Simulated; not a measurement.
These are results of DFT PBE, scalar-relativistic, plane waves, PAW, not measurements. All cells share a 420 eV cutoff and Γ-centred k meshes spaced at most about 0.3 Å⁻¹ (about 0.25 or finer for metals, 2π included). Spin is collinear in cells that carry moments; the others ran without spin or lost their moments.

All energies are static (0 K, no zero-point motion).

Question: Order these relaxed structures of Mg2Si3N by energy, lowest first, with the energy over the lowest of them.
A.
(no moments)
Space group Pm (No. 6). a = 3.750 Å, b = 3.658 Å, c = 7.435 Å, α = 90.00°, β = 91.79°, γ = 90.00°
| atom | site | symmetry | x | y | z |
| --- | --- | --- | --- | --- | --- |
| Mg | 1b | m | 0.5868 | 0.5000 | 0.3417 |
| Mg | 1a | m | 0.9978 | 0.0000 | 0.0749 |
| Si | 1b | m | 0.4987 | 0.5000 | 0.8654 |
| Si | 1a | m | 0.1034 | 0.0000 | 0.4711 |
| Si | 1a | m | 0.6051 | 0.0000 | 0.6700 |
| N | 1b | m | 0.7081 | 0.5000 | 0.0768 |

B.
(parallel moments up to 0.9 μB)
Space group P6/mmm (No. 191). a = 4.879 Å, b = 4.879 Å, c = 7.301 Å, α = 90.00°, β = 90.00°, γ = 120.00°
```json
{"atom": "Mg", "site": "2e", "symmetry": "6mm", "x": "0.0000", "y": "0.0000", "z": "0.2332"}
{"atom": "Si", "site": "3f", "symmetry": "mmm", "x": "0.5000", "y": "0.0000", "z": "0.0000"}
{"atom": "N", "site": "1b", "symmetry": "6/mmm", "x": "0.0000", "y": "0.0000", "z": "0.5000"}
```

Answer: A (0 meV/atom), B (741 meV/atom). Counting Mg or Si atoms around N (for each partner element, those within 1.25 times its shortest distance or 1.15 times the sum of covalent radii, where it is the nearest in units of that sum or under 1.3): A has N 4; B has N 2. A and B both hold Si–Si nets. Both come from invented guesses. The lowest form computed isn't among them: it has space group P-3m1 (No. 164), 15.3 Å³/atom and lies 27 meV/atom below the best shown.

Another magnetic order may lie lower. Cells relaxed within their symmetry can be saddle points. Some candidate types were left out of the draw beforehand, so a known form may be missing.
